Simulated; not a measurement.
## Levels of theory for AlBAs2 (ordering on zincblende)

All numbers come from an electronic-structure code. These are computed values for a non-magnetic cell that may be hypothetical; none is a measurement.

The cell is AlBAs2 as one 8-atom ordering (I-42d) on the zincblende lattice; cell and atoms were relaxed with r2SCAN. B has 4 As at 2.12 Å; As has 2 B at 2.12 Å and 2 Al at 2.44 Å; Al has 4 As at 2.44 Å.

Space group I-42d (No. 122). a = 5.308 Å, b = 5.308 Å, c = 10.178 Å, α = 90.00°, β = 90.00°, γ = 90.00°
```tsv
atom	site	symmetry	x	y	z
B	4a	-4..	0.0000	0.0000	0.0000
As	8d	.2.	0.1974	0.2500	0.1250
Al	4b	-4..	0.5000	0.5000	0.0000
```

On this one geometry the levels give:

| level | k mesh | gap (eV) | kind | edges | least direct gap (eV) |
| --- | --- | --- | --- | --- | --- |
| PBE | 8×8×8 | 0.85 | direct | Γ | 0.85 |
| PBE+SOC | 8×8×8 | 0.76 | direct | Γ | 0.76 |
| r2SCAN | 8×8×8 | 1.14 | direct | Γ | 1.14 |
| HSE06 | 4×4×4 | 1.46 | direct | Γ | 1.46 |
| PBE0 | 4×4×4 | 2.12 | direct | Γ | 2.12 |

PBE, PBE+SOC: smearing of 0.02 eV; the others have fixed occupations.
Wave cutoffs: 420 eV, 500 eV (r2SCAN).

With HSE06 the gap is 1.46 eV and direct, at Γ. Spin-orbit coupling changes the PBE gap by -0.09 eV, to 0.76 eV.

r2SCAN covers 47 % of the step from PBE to HSE06, while HSE06 needs about 9 times r2SCAN's cost (on a coarser mesh). Spin-orbit coupling moves the least or the direct gap by up to 0.09 eV, so it is at the margin where a tenth of an eV counts. All these functionals give a gap of the same kind, direct.

Only the levels marked +SOC include spin-orbit coupling.

The meshes of the hybrids are coarse, so their gaps aren't converged to the digits shown.

Cost: 7 timed runs behind this (inputs of 8 atoms) took 25 s to 5.1 min of wall time each (median 82 s), on 4 threads of Intel Xeon at 2.5 GHz (Skylake/Cascade Lake). For example: PBE band structure, 25 s; r2SCAN single point, 31 s; PBE relaxation, 55 s; r2SCAN relaxation, 82 s; HSE06 single point, 5 min; PBE0 single point, 5.1 min. This isn't a like-for-like benchmark. The hosts were shared, so the times are rough. The program was a development build.
